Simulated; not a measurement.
**TaO2 (CdI2 type): how the settings move a relaxation**

Question: which choices in the input matter for TaO2 (CdI2 type)?

Computed with an electronic-structure code (reference: DFT, PBE, PAW with the program's default frozen-core files, scalar-relativistic, unless a step's input says otherwise).

### 1 The system as given

The structure is trigonal, space group P-3m1 (No. 164). Conventional cell: a = 2.888 Å, b = 2.888 Å, c = 4.621 Å, α = 90.00°, β = 90.00°, γ = 120.00°. Around Ta (site symmetry -3m) lie 6 O at 2.03 Å. O (site symmetry 3m) is surrounded by 3 Ta at 2.03 Å.

Coordinates:

```cif
data_structure
_symmetry_space_group_name_H-M 'P-3m1'
_symmetry_Int_Tables_number 164
_cell_length_a 2.8878
_cell_length_b 2.8878
_cell_length_c 4.6205
_cell_angle_alpha 90.000
_cell_angle_beta 90.000
_cell_angle_gamma 120.000
_cell_volume 33.37
loop_
_atom_site_label
_atom_site_type_symbol
_atom_site_symmetry_multiplicity
_atom_site_Wyckoff_symbol
_atom_site_fract_x
_atom_site_fract_y
_atom_site_fract_z
_atom_site_occupancy
Ta1 Ta 1 a 0.00000 0.00000 0.00000 1
O1 O 2 d 0.33333 0.66667 0.25000 1
```

### 2 Baseline

The input, input.yaml:

```yaml
crystal:
  lattice:
    - [2.8878374627, 0.0, 0.0]
    - [-1.4439187314, 2.5009406047, 0.0]
    - [0.0, 0.0, 4.6205399404]
  atoms:
    - { symbol: Ta, position: [0.0, 0.0, 0.0] }
    - { symbol: O, position: [0.3333333333, 0.6666666667, 0.25] }
    - { symbol: O, position: [0.6666666667, 0.3333333333, 0.75] }
kpoints:
  mp_grid: { grid: [16, 16, 9] }
scf:
  occupations: { method: fermi_dirac, width: 0.05 }
hamiltonian:
  xc: pbe
  pseudopotentials: { kind: paw }
output:
  forces: true
  stress: true
  write_density: true
  write_potential: true
  elf: true
  volumetric_format: npy
relax:
  f_tol: 0.005
  max_steps: 80
  cell: {}
```

Run with:

```bash
$ dft run input.yaml --threads 1 --pin off --max-ram 3072MiB --backend cpu --events-out ev --progress --plain --runs-dir out
```

### 3 Changed: mixing.algorithm broyden, mixing.beta 0.9

input.yaml, as its differences from that of step 2:

```diff
@@ -13,2 +13,3 @@
   occupations: { method: fermi_dirac, width: 0.05 }
+  mixing: { algorithm: broyden, beta: 0.9 }
 hamiltonian:
@@ -19,6 +20,2 @@
   stress: true
-  write_density: true
-  write_potential: true
-  elf: true
-  volumetric_format: npy
 relax:
```

What does the calculation give? Wanted: for each run, ending; energy change; pressure; gap; force.

**Answer**, as computed:

| run | ending | energy change | pressure (GPa) | gap (eV) | force (eV/Å) | cycles | time |
| --- | --- | --- | --- | --- | --- | --- | --- |
| reference | converged | 0 | 0.0 | 0.00 | 0.00 | 160 | 2.6 min |
| 1: mixing.algorithm broyden, mixing.beta 0.9 | converged | 0.0 meV/atom | 0.0 | 0.00 | 0.00 | 151 | 2.4 min |

Times don't compare one to one where runs were asked for different outputs or read a saved state (see the inputs); cycles may leave out searches for a lower state.

**Reading.** The changed mixing doesn't alter the result here (within 0.5 meV/atom).

Of two timed runs behind this (inputs of 3 atoms), the shorter took 2.4 min of wall time and the longer 2.6 min, on one thread of Intel Xeon Platinum 8488C (Sapphire Rapids). The hosts were shared, and the program was a development build.
